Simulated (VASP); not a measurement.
## SnS2: relaxation of cell and atoms with PBE

SnS2:

```xyz
3
Lattice="0.0000 2.8665 2.8665 2.8665 0.0000 2.8665 2.8665 2.8665 0.0000" Properties=species:S:1:pos:R:3 pbc="T T T"
Sn    0.0000    0.0000    0.0000
S     1.4333    1.4333    1.4333
S     4.2998    4.2998    4.2998
```

Measurements of this composition are mostly on another form, of space group No. 164.

The cell isn't the ideal one: cell and atoms relaxed from a first guess.

- Program: VASP 6.6.1
- Task: relaxation of cell and atoms
- Functional: PBE
- Potentials or basis: VASP PAW PBE potentials, release 64 (Sn_d, S)
- Cutoff: 600 eV
- k mesh: 10 × 10 × 10
- Occupations: fermi-dirac, width 0.05 eV
- Spin: no spin polarisation
- Dipole correction: no
- Further INCAR settings: ALGO = Normal; EDIFF = 1e-06; IBRION = 2; EDIFFG = -0.005; NSW = 100; ISIF = 3

* Relaxed volume: 22.83 Å³/atom
* Relaxed cell: a = 4.592 Å, b = 4.592 Å, c = 4.592 Å, α = 60.00°, β = 60.00°, γ = 60.00°
* Space group after relaxing (to 0.05 Å): Fm-3m (No. 225)
* Energy gained by relaxing: 844.8 meV/atom
* Ionic steps: 18
* Pressure after relaxing: 0.0 GPa
* Band gap on the k mesh: none (metal or under the smearing width)

The path:
```tsv
step	energy change (eV)	largest force (eV/Å)	pressure (GPa)	volume (Å³)
1	0.0000	0.0000	53.55	47.11
2	-1.6657	0.0000	-8.31	92.71
3	-2.5343	0.0000	-0.09	68.63
4	-2.5339	0.0000	0.33	68.14
5	-2.5339	0.0000	0.35	68.15
6	-2.5340	0.0000	0.32	68.16
7	-2.5340	0.0000	0.32	68.16
8	-2.5340	0.0000	0.32	68.16
9	-2.5340	0.0000	0.32	68.16
10	-2.5340	0.0000	0.32	68.16
11	-2.5340	0.0000	0.32	68.16
12	-2.5340	0.0000	0.32	68.16
13	-2.5340	0.0000	0.34	68.17
14	-2.5340	0.0000	0.29	68.18
15	-2.5340	0.0000	0.28	68.20
16	-2.5341	0.0000	0.24	68.24
17	-2.5342	0.0000	0.18	68.32
18	-2.5343	0.0000	0.02	68.49
```

Final structure:
```yaml
crystal:
  lattice:
    - [0.00000, 3.24737, 3.24737]
    - [3.24737, 0.00000, 3.24737]
    - [3.24737, 3.24737, 0.00000]
  atoms:
    - { symbol: Sn, position: [0.00000, 0.00000, 0.00000] }
    - { symbol: S, position: [0.25000, 0.25000, 0.25000] }
    - { symbol: S, position: [0.75000, 0.75000, 0.75000] }
```

Levels at points of the mesh, in eV from the Fermi level:
| k point | band 11 | band 12 | band 13 | band 14 | band 15 | band 16 |
| --- | --- | --- | --- | --- | --- | --- |
| (0.00, 0.00, 0.00) | -2.90 | -1.48 | -1.48 | -1.48 | 2.25 | 2.25 |
| (0.50, 0.00, 0.00) | -2.92 | -2.13 | -2.13 | 1.39 | 4.56 | 4.56 |
| (0.50, 0.50, 0.00) | -0.86 | 0.02 | 0.02 | 0.45 | 3.44 | 6.08 |

Run time: 3.3 min on 1 thread of Intel(R) Xeon(R) Platinum 8488C (Sapphire Rapids), on a shared host, peak memory 0.21 GiB.

Caveat: the volume moved by over 15 % at a fixed basis, so the end points are rough.
